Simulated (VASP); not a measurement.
The system is TaSb.

```
CELL_PARAMETERS angstrom
3.58865 -0.07994 -0.11678
-0.07994 3.68788 -0.10024
-0.11678 -0.10024 3.52906
ATOMIC_POSITIONS crystal
Sb 0.99314 0.99948 0.99034
Ta 0.49732 0.49664 0.54181
```

The cell was built by a generator and needn't be a form met in nature.

| Quantity | Value |
| --- | --- |
| Program | VASP 6.6.1 |
| Task | relaxation of cell and atoms |
| Functional | r2SCAN |
| Potentials or basis | VASP PAW PBE potentials, release 64 (Sb, Ta_pv) |
| Cutoff | 600 eV |
| k mesh | 5 × 5 × 5, shifted |
| Occupations | fermi-dirac, width 0.1 eV |
| Spin | no spin polarisation |

At the start: pressure -16.0 GPa; volume 23.30 Å³/atom.

Problem. How do energy, volume and symmetry change on relaxing?

Solution. Over 13 steps the energy falls by 300.5 meV/atom and the volume is 19.66 Å³/atom (-15.6 %); space group Pm-3m (No. 221, to 0.05 Å).

The path:
```csv
step,energy change (eV),largest force (eV/Å),pressure (GPa),volume (Å³)
1,0.0000,0.5448,-16.00,46.59
2,0.3374,1.7707,47.01,32.52
3,-0.4845,0.8265,0.85,39.59
4,-0.4856,0.8437,1.73,39.36
5,-0.5673,0.5714,0.99,39.22
6,-0.5675,0.5754,0.97,39.23
7,-0.5923,0.2217,-1.78,39.81
8,-0.5932,0.1518,-2.32,39.94
9,-0.5945,0.1338,2.43,38.74
10,-0.6004,0.0555,0.08,39.30
11,-0.6009,0.0288,0.02,39.32
12,-0.6010,0.0209,0.00,39.32
13,-0.6010,0.0090,0.00,39.32
```

Final structure:
```
Sb Ta
1.0
     3.40463   -0.00014    0.00119
     0.00018    3.39699    0.00078
    -0.00115   -0.00086    3.39993
Sb Ta
1 1
Direct
  0.99532 0.99817 0.01626
  0.49514 0.49795 0.51589
```

Caveat: the volume moved by over 15 % at a fixed basis, so the end points are rough; the PAW data sets were made with another functional, which shifts forces and pressure a little.

The r2SCAN cell relaxation behind this (2 atoms in its input) took 20 min (wall time) on one MPI rank of Intel Xeon Platinum 8488C (Sapphire Rapids). Command: `mpirun -np 1 vasp_std > vasp.out`. The host was shared with other jobs.
